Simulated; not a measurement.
Mo₂N: Field gradients at the nuclei

The cell is a COD entry whose atoms were relaxed with PBE, the cell held.

```xyz
6
Lattice="-2.1000 2.1000 4.0000 2.1000 -2.1000 4.0000 2.1000 2.1000 -4.0000" Properties=species:S:1:pos:R:3 pbc="T T T"
Mo    0.0000    0.0000    2.0883
Mo    2.1000    0.0000    0.0883
Mo    2.1000    0.0000    3.9117
Mo    0.0000    0.0000    5.9117
N     0.0000    0.0000    0.0000
N     0.0000    2.1000    2.0000
```

Atom numbers follow the list; atoms alike are taken as one site, whose name carries the number of the first.

Method: Kohn–Sham DFT, PBE, plane waves and PAW, with spin–orbit coupling, 420 eV cutoff, Γ-centred 16×16×16 k-points, Fermi–Dirac smearing 0.05 eV.

Conventions: |V_zz| ≥ |V_yy| ≥ |V_xx|, η = (V_xx − V_yy)/V_zz, C_Q = eQV_zz/h. Directions are in the Cartesian axes of the cell vectors above, for the atom listed; none is given where the gradient is under 0.02 or η is above 0.95.

```json
{"site": "Mo", "first atom": "1", "first shell": "3 N at 2.09–2.10 Å", "V_zz (10²¹ V/m²)": "-4.59", "η": "0.36", "direction of V_zz (x, y, z)": "1.00 0.00 0.00"}
{"site": "N", "first atom": "5", "first shell": "6 Mo at 2.09–2.10 Å", "V_zz (10²¹ V/m²)": "1.33", "η": "0.00", "direction of V_zz (x, y, z)": "0.00 0.00 1.00"}
```

An axis of threefold or higher order runs through N, so V_zz lies along it and η is zero. At Mo V_zz stands upright on the plane through its three neighbours (within 1°).

At this cell the PBE pressure is 10 GPa, so with PBE the cell would grow if it were relaxed. With no gap above 0.1 eV, as in a metal, the gradients can converge slowly in k.

Time and hardware: the run behind this (6 atoms in its input) took 5.2 min on one thread of Intel Xeon 6975P-C (Granite Rapids), with a peak memory of 2.5 GiB. Launch command: `dft run input.yaml --threads 1 --pin off --max-ram 3072MiB --backend cpu --events-out ev --progress --plain --runs-dir out`. The host was shared with other jobs. The program was a development build.
